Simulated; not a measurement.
All numbers below come from DFT PBE, scalar-relativistic, plane waves, PAW. All cells share a 420 eV cutoff and Γ-centred k meshes spaced at most about 0.3 Å⁻¹ (about 0.25 or finer for metals, 2π included). No spin polarisation.

Temperature and zero-point effects are left out.

Question: Order these relaxed structures of ZrTi₃N₄ by energy, lowest first, with the energy over the lowest of them.
A.

```
Zr Ti N
1.0
     3.00769    0.00000    0.00000
    -1.50385    2.60474    0.00000
     0.00000    0.00000   10.44917
Zr Ti N
1 3 4
Cartesian
  1.5038 0.8682 5.2246
  0.0000 1.7365 7.9089
  0.0000 1.7365 2.5402
  1.5038 0.8682 0.0000
  0.0000 0.0000 6.6413
  0.0000 0.0000 1.2705
  0.0000 0.0000 9.1787
  0.0000 0.0000 3.8078
```

B.

```
Zr Ti N
1.0
     3.08469    0.00000    0.00000
     0.00000    3.08469    0.00000
     0.00000    0.00000    8.68915
Zr Ti N
1 3 4
Direct
  0.00000 0.00000 0.00000
  0.00000 0.00000 0.50000
  0.50000 0.50000 0.26259
  0.50000 0.50000 0.73741
  0.00000 0.00000 0.74170
  0.50000 0.50000 0.50000
  0.00000 0.00000 0.25830
  0.50000 0.50000 0.00000
```

Answer: B (0 meV/atom), A (89 meV/atom). Forms: B P4/mmm; A P-6m2. Counting N atoms around Ti and Zr (those within 1.25 times the shortest such distance or 1.15 times the sum of covalent radii): B has Zr 6, Ti 6; A has Zr 6, Ti 6. Both come from invented guesses. Shaken at random and relaxed again, B came back.

Cells without such a test can be saddle points. Some candidate types were left out of the draw beforehand, so a known form may be missing.
